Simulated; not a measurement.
input.yaml

```yaml
crystal:
  lattice:
    - [3.7259926922, 0.0, 0.0]
    - [-1.8629963461, 3.2268043257, 0.0]
    - [0.0, 0.0, 6.0318975936]
  atoms:
    - { symbol: Ho, position: [0.3333333333, 0.6666666667, 0.25], spin: 3.513 }
    - { symbol: Ho, position: [0.6666666667, 0.3333333333, 0.75], spin: 3.513 }
hamiltonian:
  xc: blyp
  pseudopotentials:
    kind: paw
    paw:
      Ho: "pseudopotentials/Ho.paw"
basis:
  ecutwfc: 420
  fft_grid_basis: typed
kpoints:
  mp_grid: { grid: [13, 13, 7], shift: [0, 0, 0] }
magnetization:
  spin_polarized: true
scf:
  occupations: { method: fermi_dirac, width: 0.05 }
```

and its output:

```
Warning: where this run starts from atoms, the 4f shell of Ho (site 0, from 0) starts with a moment of 3.52 μB, by Hund's first rule and in the place of the 3.51 μB that the deck gives it, the electrons of either spin spread evenly over its orbitals. The first iterations hold it so, then one of them chooses the order of the orbitals in the run's own bands; that SCF has its whole band count from the start. From atoms the spins of two such shells start parallel, and a state with them opposed can lie lower; the other sense is tried behind the close alone, where the run goes by scf.lower_state_search: standard or full and nothing bars that. To start from spheres of the given moment, with no order chosen, type scf.initial_density.shell_occupations: []
Warning: where this run starts from atoms, the 4f shell of Ho (site 1, from 0) starts with a moment of 3.52 μB, by Hund's first rule and in the place of the 3.51 μB that the deck gives it, the electrons of either spin spread evenly over its orbitals. The first iterations hold it so, then one of them chooses the order of the orbitals in the run's own bands; that SCF has its whole band count from the start. From atoms the spins of two such shells start parallel, and a state with them opposed can lie lower; the other sense is tried behind the close alone, where the run goes by scf.lower_state_search: standard or full and nothing bars that. To start from spheres of the given moment, with no order chosen, type scf.initial_density.shell_occupations: []
Engine: dft, aarch64-unknown-linux-gnu
Pseudopotentials: kind: paw
Pseudopotential: Ho, paw, valence charge 21, recommended cutoff 420 eV (normal) 
Functional definition: BLYP
  parameter beta = 0.0042
  parameter a = 0.04918
  parameter b = 0.132
  parameter c = 0.2533
  parameter d = 0.349
  exchange = b88_x(beta = beta)
  correlation = lyp_c(a = a, b = b, c = c, d = d)
Crystal: 2 atoms, lattice volume = 72.522 Å³
Basis set: ecut = 420 eV, 1389 PW (Γ), exchange–correlation on 50×50×90 points (8 copies of the dense FFT grid, shifted against one another)
Bands: 30, of which v1, the nominal top of the filled ones, is band 21 counted from 1 (20 counted from 0)
Symmetry: 24 space group operations
Space group: P63/mmc (ITA 194), of the structure as read, at distance tolerance 4.2e-5 Å
Magnetic group: BNS 194.263 (UNI 1493), of the structure as read, at distance tolerance 4.2e-5 Å
k-points: 84 of 1183
Non-local potential: Ho, projectors of the file, l = 0: 3, l = 1: 2, l = 2: 2, l = 3: 3
PAW form: soft (Blöchl's): semilocal exchange-correlation on the pseudo side does not see the compensation charge
PAW frozen core: Ho, regenerated for the run's functional, and the local potential with it (the file was generated under x = pbe(κ = 0.804, μ = 0.2195149727645171), c = pbe(β = 0.06672455060314922))
PAW one-centre angular grid: Ho, 590 points (default); XC on 64 Gauss nodes
Initial density: superposition of atomic densities (chi_scale 0.1, normalization cell)
Initial wavefunctions: pseudopotential atomic-orbital guess
Functional: x = b88, c = lyp
SCF iter   1: F=—  HF=-22681.968448 eV  |F-HF|=—  |Δ(HF+E_count)|=         —  Δρ=1.42e-2 (↑3.03e-3 ↓1.42e-2)  dr2=1.73e-1  dr2_m=2.65e-2  M=6.980 μB ∫|m|=7.045 μB  β_m=0.30  ethr=3.10e-3  ⟨swp⟩=5.2  Hψ=18350  notcnv=0  defer=41
spin=Collinear: Kerker preconditioning applied to the charge; magnetization (m = ρ↑ − ρ↓) channel mixes plain (no charge-response kernel on spin).
...
SCF iter  19: F=—  HF=-22683.443011 eV  |F-HF|=—  |Δ(HF+E_count)|=   9.85e-7  Δρ=8.10e-6 (↑1.36e-6 ↓8.10e-6)  dr2=1.28e-8  dr2_m=1.13e-8  M=6.915 μB ∫|m|=6.947 μB  β_m=0.49  ethr=2.30e-11  ⟨swp⟩=2.6  Hψ=22644  notcnv=0  defer=46
SCF iter  20: F=—  HF=-22683.443012 eV  |F-HF|=—  |Δ(HF+E_count)|=   8.24e-7  Δρ=6.64e-6 (↑2.05e-6 ↓6.64e-6)  dr2=6.66e-9  dr2_m=8.29e-9  M=6.914 μB ∫|m|=6.946 μB  β_m=0.13  ethr=2.30e-11  ⟨swp⟩=3.3  Hψ=27218  notcnv=0  defer=46
SCF iter  21: F=—  HF=-22683.443013 eV  |F-HF|=—  |Δ(HF+E_count)|=   6.94e-7  Δρ=6.22e-6 (↑2.24e-6 ↓6.22e-6)  dr2=4.95e-9  dr2_m=7.69e-9  M=6.914 μB ∫|m|=6.946 μB  β_m=0.10  ethr=1.59e-11  ⟨swp⟩=2.6  Hψ=22512  notcnv=0  defer=46
SCF iter  22: F=—  HF=-22683.443014 eV  |F-HF|=—  |Δ(HF+E_count)|=   1.32e-6  Δρ=5.67e-6 (↑1.81e-6 ↓5.67e-6)  dr2=9.52e-9  dr2_m=4.93e-9  M=6.914 μB ∫|m|=6.946 μB  β_m=0.34  ethr=1.18e-11  ⟨swp⟩=3.0  Hψ=26225  notcnv=0  defer=46
SCF iter  23: F=—  HF=-22683.443018 eV  |F-HF|=—  |Δ(HF+E_count)|=   4.01e-6  Δρ=3.90e-6 (↑2.02e-6 ↓3.90e-6)  dr2=9.30e-9  dr2_m=3.07e-9  M=6.915 μB ∫|m|=6.946 μB  β_m=0.74  ethr=1.18e-11  ⟨swp⟩=4.0  Hψ=33850  notcnv=0  defer=46
SCF iter  24: F=—  HF=-22683.443020 eV  |F-HF|=—  |Δ(HF+E_count)|=   1.91e-6  Δρ=2.76e-6 (↑1.11e-6 ↓2.76e-6)  dr2=3.74e-9  dr2_m=1.52e-9  M=6.915 μB ∫|m|=6.946 μB  β_m=0.87  ethr=1.18e-11  ⟨swp⟩=4.4  Hψ=35100  notcnv=0  defer=46
SCF iter  25: F=-22683.443020 eV  HF=-22683.443020 eV  |F-HF|=1.57e-8  |Δ(HF+E_count)|=   3.01e-8  Δρ=5.90e-6 (↑4.90e-7 ↓5.90e-6)  dr2=1.90e-8  dr2_m=6.27e-9  M=6.915 μB ∫|m|=6.946 μB  ethr=8.90e-12  ⟨swp⟩=2.7  Hψ=44314  notcnv=0
SCF 2 converged in 25 iterations: F = -22683.443020 eV  dr2 = 1.90e-8
SCF converged after 25 iterations
Magnetization: 6.9145 μB (24.4573 up, 17.5427 down)
Absolute magnetization: 6.9375 μB (∫|ρ↑−ρ↓|, with the PAW one-centre terms)
Spin contamination: 0.1079 ħ² per cell (⟨S²⟩ above its minimum at these occupations)
Per-site moments (μB) at R_I (Å): [(3.4453895072566176, 1.52812299389377), (3.4453895072566176, 1.52812299389377)]
Free energy (F): -22683.443020 eV
Harris-Foulkes:  -22683.443020 eV  (|F-HF|=1.57e-8)
Internal energy: -22683.372515 eV  (E = F + TS)
E sigma→0 (E₀):  -22683.407767 eV
Entropy (-TS):   -0.070506 eV (-35.253 meV/atom)
Fermi energy:    11.096462 eV
--- Per-component energies (eV) ---
  E_band       = -38.153890
  E_kinetic    = 727.514651
  E_local      = -8218.442891  (includes V_loc(G=0)·N_el)
  E_nonlocal   = 1273.635520
  E_hartree    = 3522.504809
  E_xc         = -376.867009
  E_vxc        = -430.201971  (∫ρ·V_xc dr)
  E_paw        = -14070.830893  (= ΣΔE_a)
  E_vpaw       = -435.685017  (= ΣTr[D̂ρ^β])
  E_aug_tail   = 0.000070  (compensation charges beyond the density's cutoff)
  E_ewald      = -5541.070315
  E_core_change = 0.183544  (= ΣΔE_core)
  E_smearing   = -0.070506  (= −TS)
  E_closure    = -0.000000  (closes the sum)
  Σ components = -22683.443020   (vs F -22683.443020, Δ=0.00e0)
--- Band table (eV; the first three rows and the last of 400) ---
  k-point 0 ↑: bands = ["-37.0407", "-37.0134", "-12.3332", "-11.9908", "-11.9908", "-11.9312", "-11.9312", "-11.9060", "6.2537", "8.3537", "8.3537", "8.3591", "8.3715", "8.3715", "8.3745", "8.7478", "8.7783", "9.0309", "9.0725", "9.1132", "9.1132", "9.1238", "9.1238", "9.2413", "11.8644", "13.1903", "13.1903", "13.2538", "13.7430", "13.7430"]
  k-point 1 ↑: bands = ["-37.0393", "-37.0148", "-12.3130", "-11.9879", "-11.9879", "-11.9342", "-11.9342", "-11.9281", "6.3773", "8.3545", "8.3545", "8.3589", "8.3707", "8.3707", "8.3743", "8.7420", "8.7824", "9.0040", "9.0733", "9.1091", "9.1139", "9.1139", "9.1247", "9.1247", "11.8290", "13.1352", "13.1358", "13.1358", "13.6491", "13.6491"]
  k-point 2 ↑: bands = ["-37.0356", "-37.0186", "-12.2559", "-11.9897", "-11.9797", "-11.9797", "-11.9425", "-11.9425", "6.7350", "8.3567", "8.3567", "8.3580", "8.3687", "8.3687", "8.3739", "8.5911", "8.7466", "8.7897", "9.0401", "9.0792", "9.1162", "9.1162", "9.1259", "9.1259", "11.8571", "12.8242", "13.0700", "13.0700", "13.4374", "13.4374"]
  k-point 199 ↓: bands = ["-35.5674", "-35.5647", "-11.2288", "-11.1982", "-11.1655", "-11.0826", "-11.0373", "-11.0019", "10.5177", "10.5343", "10.6640", "10.6879", "10.6924", "10.6990", "10.7157", "10.9764", "11.0753", "11.1035", "11.1542", "11.2177", "12.0120", "12.0460", "12.0826", "12.0945", "12.1474", "12.1559", "12.6676", "12.6872", "13.8446", "16.1970"]
```

With an open f shell the SCF can settle in more than one state.

Cost: the run behind this (2 atoms in its input) took 2.6 min of wall time on 4 threads (processor not recorded). The program was a development build.
